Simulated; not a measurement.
**Pressure against volume in Mg5Se2**

The cell was found from a proposed guess, not taken from experiment.

All numbers below come from an electronic-structure code, DFT PBE, scalar-relativistic, plane waves, PAW. Plane waves to 420 eV, a 12×12×12 mesh through Γ for the 7-atom cell and 0.10 eV Gaussian smearing; no spin polarisation.

```cif
data_structure
_symmetry_space_group_name_H-M 'P 1'
_symmetry_Int_Tables_number 1
_cell_length_a 14.0576
_cell_length_b 14.0576
_cell_length_c 14.0576
_cell_angle_alpha 15.268
_cell_angle_beta 15.268
_cell_angle_gamma 15.268
_cell_volume 167.82
loop_
_atom_site_label
_atom_site_type_symbol
_atom_site_fract_x
_atom_site_fract_y
_atom_site_fract_z
_atom_site_occupancy
Mg1 Mg 0.58832 0.58832 0.58832 1
Mg2 Mg 0.00000 0.00000 0.00000 1
Mg3 Mg 0.41168 0.41168 0.41168 1
Mg4 Mg 0.13727 0.13727 0.13727 1
Mg5 Mg 0.86273 0.86273 0.86273 1
Se1 Se 0.29408 0.29408 0.29408 1
Se2 Se 0.70592 0.70592 0.70592 1
```

The cell was set to several volumes, with shape and atoms relaxed at each where symmetry leaves them free. Pressure is positive in compression, and energies count from the lowest row. No row has a gap on its mesh.

```
row  V (Å³/atom)  P (GPa)  ΔE (meV/atom)
  1       21.097     6.32           50.8
  2       21.816     4.35           27.0
  3       22.535        ?              ?
  4       23.255     1.24            2.7
  5       23.974     0.01            0.0
  6       24.693    -1.05            2.4
  7       25.412    -1.95            9.2
  8       26.371    -2.94           24.0
```

Question: Find B = −V·ΔP/ΔV from rows 4 and 6 and from rows 1 and 2, and from the two its slope B′ and its value B0 at zero pressure.

Answer: Rows 4 and 6 give −(23.255 + 24.693)/2 × (-1.05 − (1.24))/(24.693 − 23.255) = 38.2 GPa at a mean pressure of 0.09 GPa. Rows 1 and 2 give −(21.097 + 21.816)/2 × (4.35 − (6.32))/(21.816 − 21.097) = 58.8 GPa at a mean pressure of 5.33 GPa. So B′ = (58.8 − 38.2)/(5.33 − (0.09)) = 3.93 and B0 = 38.2 − 3.93 × (0.09) = 37.8 GPa. A third-order Birch–Murnaghan fit to all the energies gives B0 = 37.8 GPa and B′ = 4.2.

Question: Estimate the pressure and energy of row 3.

Answer: From row 5, V0 = 23.974 × (1 + (0.01)/37.8) = 23.980 Å³/atom. Murnaghan's form P = (B0/B′)·[(V0/V)^B′ − 1] gives (37.8/3.93) × [(23.980/22.535)^3.93 − 1] = 2.66 GPa; the computed pressure is 2.68 GPa, so the estimate is off by -0.02 GPa. The work of compression from row 4, with the mean of the two pressures, gives ΔE = 2.7 + (2.66 + 1.24)/2 × (23.255 − 22.535)/160.2 × 1000 = 11.5 meV/atom (1 eV/Å³ = 160.2 GPa); the computed value is 11.4 meV/atom.

All volumes keep the k mesh of the relaxed cell. A later test with randomly moved atoms came back to the same energy, though modes that don't fit the test's cell weren't probed.

Wall times with 7 atoms in the input, where recorded: PBE cell relaxation (2 runs), 32 s to 4.2 min each; PBE fixed-volume relaxation (7 runs), 2.5 to 3.7 min each. They ran on one thread of Intel Xeon 6975P-C (Granite Rapids). Launch command: `dft run input.yaml --threads 1 --pin off --max-ram 2560MiB --backend cpu --events-out ev --progress --plain --runs-dir out`. This isn't a like-for-like benchmark. The hosts were shared, so the times are rough. The program was a development build.
